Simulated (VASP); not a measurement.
Write the native input for VASP 6.6.1 that does the following.

| Item | Value |
| --- | --- |
| Task | relaxation of cell and atoms |
| Functional | PBE |
| Potentials or basis | VASP PAW PBE potentials, release 64 (Te, Pt) |
| Cutoff | 520 eV |
| k mesh | 3 × 3 × 4 |
| Occupations | gaussian, width 0.15 eV |
| Spin | no spin polarisation |
| Further INCAR settings | PREC = Normal; ALGO = Fast; EDIFF = 0.0001; IBRION = 2; EDIFFG = -0.08; NSW = 24; ISIF = 3 |

The structure of Te2Pt lies in POSCAR:

```
Te2Pt
1.0
    6.9834766500      0.0000000000      0.0000000000
    0.0000000000      6.9834766500      0.0000000000
    0.0000000000      0.0000000000      4.3079356100
Te Pt
4 2
Direct
    0.7500000000      0.7500000000      0.7500000000
    0.2500000000      0.2500000000      0.7500000000
    0.7500000000      0.2500000000      0.2500000000
    0.2500000000      0.7500000000      0.2500000000
    0.0000000000      0.0000000000      0.5000000000
    0.5000000000      0.5000000000      0.0000000000
```

The cell was built by a generator and needn't be a form met in nature.

These files were run (other wordings do the same):

INCAR

```
SYSTEM = Te2Pt
  ALGO = Fast
  EDIFF = 1E-4
  EDIFFG = -0.08
  ENCUT = 520
  GGA = PE
  IBRION = 2
  ISIF = 3
  ISMEAR = 0
  LASPH = .True.
  LCHARG = .False.
  LREAL = .False.
  LWAVE = .False.
  NELM = 60
  NSW = 24
  PREC = Normal
  SIGMA = 0.15
```

KPOINTS

```
k-points
0
Gamma
  3 3 4
  0 0 0
```

Potentials or basis: VASP PAW PBE potentials, release 64 (Te, Pt).

Run with:

```console
$ cat potpaw_PBE.64/Te/POTCAR potpaw_PBE.64/Pt/POTCAR > POTCAR
$ mpirun -np 1 vasp_std > vasp.out
```

Results of the run:

```
Relaxed volume                         : 33.97 Å³/atom
Relaxed cell                           : a = 6.130 Å, b = 6.130 Å, c = 5.424 Å, α = 90.00°, β = 90.00°, γ = 90.00°
Space group after relaxing (to 0.05 Å) : P4_2/nnm (No. 134)
Energy gained by relaxing              : 114.0 meV/atom
Ionic steps                            : 15
Pressure after relaxing                : 0.2 GPa
Band gap on the k mesh                 : none (metal or under the smearing width)
```

Caveat: the k mesh is coarse (spacing up to 0.36 Å⁻¹), so the values aren't converged.

Wall time 2.1 min on 1 thread of AMD EPYC 9R45 96-Core Processor (Zen 5), with other jobs on the host, peak memory 0.19 GiB.
